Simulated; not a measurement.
Energy ranking of Be2Cd2O structures

Method: DFT PBE, scalar-relativistic, plane waves, PAW. Settings: cutoff 420 eV, Γ-centred meshes spaced at most about 0.3 Å⁻¹, and about 0.25 Å⁻¹ or finer for metals (2π included), Gaussian smearing. Spin is collinear in cells that carry moments; the others ran without spin or lost their moments.

The zero of energy is the elements' standard structures at the same level (O₂ as a molecule); no fitted shifts are applied.

Temperature and zero-point effects are left out. The comparison covers the computed candidates alone. The magnetic state reached may not be the lowest.

Invented guesses were relaxed alike, and ends that match in structure, energy and magnetic state were merged. ΔE counts from the first row. Coordination counts Be or Cd atoms around O (for each partner element, those within 1.25 times its shortest distance or 1.15 times the sum of covalent radii, where it is the nearest in units of that sum or under 1.3; the shortest distance is added where it is long for a bond). The ends were matched against large subsets of the Crystallography Open Database and the Materials Project, so a missing match doesn't prove that a structure is unreported.

| # | reached from | type and space group | atoms | Å³/atom | coordination | ΔE (meV/atom) | gap on mesh (eV) | moments | in databases |
| --- | --- | --- | --- | --- | --- | --- | --- | --- | --- |
| 1 | K2NiO2 type (I4/mmm) | I4/mmm (No. 139) | 5 | 16.0 | O 2 | 0 | 0.00 | none | no match |
| 2 | EuFe2As2 type (Fmmm), changed on relaxing | I4/mmm (No. 139) | 5 | 22.1 | O 2 | 88 | 0.00 | none | no match |
| 3 | BaCd2Ge2 type (I4/mmm) | I4/mmm (No. 139) | 5 | 21.7 | O 2 | 130 | 0.00 | none | no match |
| 4 | CaZn2P2 type (P-3m1) | P-3m1 (No. 164) | 5 | 14.4 | O 6 | 585 | 0.00 | none | no match |
| 5 | CeMg2Si2 type (P4/mmm) | P4/mmm (No. 123) | 5 | 16.6 | O 8 from 3.0 Å | 1129 | 0.00 | parallel, 0.9 μB | no match |
| 6 | random cell | P-6m2 (No. 187) | 5 | 17.8 | O 3 | 1202 | 0.00 | none | no match |
| 7 | LaB2C2 type (P4_2/mmc) | P4_2/mmc (No. 131) | 10 | 17.4 | O 8 from 3.5 Å | 1503 | 0.00 | parallel, 0.6 μB | no match |

The lowest: Space group I4/mmm (No. 139), tetragonal, a = 3.057 Å, c = 17.121 Å. Be is surrounded by 1 O at 1.42 Å and 4 Cd at 2.71 Å; Cd has 4 Be at 2.71 Å, 4 Cd at 3.06 Å and 4 Cd at 3.27 Å; O has 2 Be at 1.42 Å. Its energy over the elements is −0.51 eV/atom. Whether it is stable depends on the other phases of the system, which aren't compared here. An observed structure of this formula, if there is one, may be missing.

```cif
data_structure
_symmetry_space_group_name_H-M 'P 1'
_symmetry_Int_Tables_number 1
_cell_length_a 8.8290
_cell_length_b 8.8290
_cell_length_c 8.8290
_cell_angle_alpha 160.064
_cell_angle_beta 160.064
_cell_angle_gamma 28.340
_cell_volume 79.98
loop_
_atom_site_label
_atom_site_type_symbol
_atom_site_fract_x
_atom_site_fract_y
_atom_site_fract_z
_atom_site_occupancy
Be1 Be 0.08268 0.08268 0.00000 1
Be2 Be 0.91732 0.91732 0.00000 1
Cd1 Cd 0.67816 0.67816 0.00000 1
Cd2 Cd 0.32184 0.32184 0.00000 1
O1 O 0.00000 0.00000 0.00000 1
```

The second: Space group I4/mmm (No. 139), tetragonal, a = 4.169 Å, c = 12.690 Å. Around Be lie 1 O at 1.42 Å and 4 Cd at 2.72 Å; Cd has 4 Be at 2.72 Å and 4 Cd at 2.95 Å; O is surrounded by 2 Be at 1.42 Å. Counting Be or Cd atoms around O, the first and the second both have O 2. Cells relaxed within their symmetry can be saddle points.

Space group I4/mmm (No. 139). a = 4.169 Å, b = 4.169 Å, c = 12.690 Å, α = 90.00°, β = 90.00°, γ = 90.00°
| atom | site | symmetry | x | y | z |
| --- | --- | --- | --- | --- | --- |
| Be | 4e | 4mm | 0.0000 | 0.0000 | 0.1119 |
| Cd | 4d | -4m2 | 0.5000 | 0.0000 | 0.2500 |
| O | 2a | 4/mmm | 0.0000 | 0.0000 | 0.0000 |

Some candidate types were left out of the draw beforehand, so a known form may be missing.
